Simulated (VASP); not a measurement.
# PbSe: local potentials

PbSe, Fm-3m (no. 225), 2 atoms in the cell. PBE, local potentials; PAW potentials Pb_d, Se (PBE set).

## Input

INCAR.step1:
```
SYSTEM = PbSe
PREC = Accurate
ENCUT = 700
EDIFF = 1E-6
ISMEAR = 0
SIGMA = 0.02
LASPH = .True.
LREAL = .False.
ALGO = Normal
NELM = 120
LWAVE = .True.
LCHARG = .False.
NBANDS = 17
KPAR = 2
GGA = PE
LVHAR = .True.
```

INCAR.step2, as INCAR.step1 but for:
```
- LWAVE = .True.
- LVHAR = .True.
+ ISTART = 1
+ LWAVE = .False.
+ LVTOT = .True.
```

KPOINTS:
```
Automatic mesh
0
Gamma
  11 11 11
  0 0 0
```

POSCAR:
```
PbSe
1.0
    0.0000000000      3.0606500000      3.0606500000
    3.0606500000      0.0000000000      3.0606500000
    3.0606500000      3.0606500000      0.0000000000
Pb Se
1 1
Direct
    0.0000000000      0.0000000000      0.0000000000
    0.5000000000      0.5000000000      0.5000000000
```

Commands (each step's output is kept before the next begins):
```
cat potpaw_PBE.64/Pb_d/POTCAR potpaw_PBE.64/Se/POTCAR > POTCAR
cp INCAR.step1 INCAR
mpirun -np 2 vasp_std > vasp.out
mv LOCPOT LOCPOT.hartree
cp INCAR.step2 INCAR
mpirun -np 2 vasp_std > vasp.out
mv LOCPOT LOCPOT.total
```

## Result

- Top filled level over the potential at the emptiest point (eV): -3.82
- Mean exchange-correlation potential (eV): -9.53
- Exchange-correlation potential at the emptiest point (eV): -4.72

Limits: the top filled level is the valence top on the mesh where the run has a gap and the Fermi level where it has none, and both move with the k mesh.

VASP 6.6.1 took 71 s on 2 cores (Intel Xeon Platinum 8259CL @ 2.50GHz (Skylake/Cascade Lake)), a shared host.
